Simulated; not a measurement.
Two states of GdFe₂B₂

```yaml
crystal:
  lattice:
    - [0.02826, 3.55790, -0.02529]
    - [3.63082, 0.02826, -0.04793]
    - [1.89357, 1.82687, -4.71013]
  atoms:
    - { symbol: Fe, position: [0.70493, 0.24895, 0.55304] }
    - { symbol: Fe, position: [0.24363, 0.71653, 0.50682] }
    - { symbol: B, position: [0.32383, 0.29970, 0.31194] }
    - { symbol: B, position: [0.61395, 0.65106, 0.74757] }
    - { symbol: Gd, position: [0.92391, 0.96604, 0.03314] }
```

Method: PBE; PAW, plane waves to 420 eV, 5×5×4 (shifted by 0, 0, 0.5 steps) mesh, fermi-dirac occupations (width 0.1 eV), atoms fixed.

State A: Fe1 up, Fe2 up, Gd5 up (collinear spin). State B: Fe1 down, Fe2 down, Gd5 up (collinear spin).

Which state is lower, and how do they differ?

State B is lower by 9.6 meV an atom at zero smearing; in free energy at this smearing B lies -8.8 meV an atom from A. So small a gap isn't resolved on this mesh where a state is a metal.

```tsv
state	free energy (meV/atom)	largest moment in a small sphere (μB)	net moment (μB/cell)	gap on mesh (eV)	pressure (GPa)	largest force (eV/Å)
A	8.8	6.88	8.55	metal	1.1	1.83
B	0.0	6.92	5.39	metal	1.1	1.83
```

Origin: a strained cell with displaced atoms, so it need not be a known compound. Caveats: the k mesh is coarse if the cell is a metal; atoms or cell far from equilibrium; f shells without a U or exact exchange are poorly placed.

Of two timed runs behind this (inputs of 5 atoms), the shorter took 79 s of wall time and the longer 86 s, on one thread (processor not recorded). The program was a development build.
